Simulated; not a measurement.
Theory: DFT PBE, scalar-relativistic, plane waves, PAW. Settings: cutoff 420 eV, Γ-centred meshes spaced at most about 0.3 Å⁻¹, and about 0.25 Å⁻¹ or finer for metals (2π included), Gaussian smearing. No spin polarisation in the final relaxations.

These are static total energies at zero pressure. All come from trial cells, and lower structures may exist.

Problem. Order these relaxed structures of Cu2Os by energy, lowest first, with the energy over the lowest of them.
A.

```xyz
6
Lattice="1.3216 0.7630 12.8898 -1.3216 0.7630 12.8898 0.0000 -1.5260 12.8898" Properties=species:S:1:pos:R:3 pbc="T T T"
Cu    0.0000    0.0000    4.2584
Cu    0.0000    0.0000   34.4109
Cu    0.0000    0.0000   10.6975
Cu    0.0000    0.0000   27.9718
Os    0.0000    0.0000   19.3347
Os    0.0000    0.0000    0.0000
```

B.

```xyz
6
Lattice="2.6292 0.0000 0.0000 -1.3146 2.2770 0.0000 0.0000 0.0000 13.5752" Properties=species:S:1:pos:R:3 pbc="T T T"
Cu    0.0000    1.5180    4.5957
Cu    1.3146    0.7590    8.9795
Cu    1.3146    0.7590   11.3833
Cu    0.0000    1.5180    2.1919
Os    0.0000    0.0000    6.7876
Os    0.0000    0.0000    0.0000
```

Solution. A (0 meV/atom), B (112 meV/atom). Forms: A R-3m; B P6_3/mmc. Counting all near atoms (those within 1.25 times the shortest distance at each site): A has Cu 12, Os 12; B has Cu 10, Os 12. Even the lowest lies +0.25 eV/atom against the elements.

These runs have no spin–orbit coupling, which can matter for Os. Cells relaxed within their symmetry can be saddle points. The R-3m cell of Cu2Os came from shaking the P6_3/mmc one. Some structure types and database cells were kept out of the candidates from the start, so a known form may be missing.

Of two of the runs behind this (PBE cell relaxation; inputs of 6 atoms), the shorter needed 37 s of wall time and the longer 3.7 min, on one thread of AMD EPYC 9R45 (Zen 5). Launch command: `dft run input.yaml --threads 1 --pin off --max-ram 2560MiB --backend cpu --events-out ev --progress --plain --runs-dir out`. The hosts were shared with other jobs. The program was a development build.
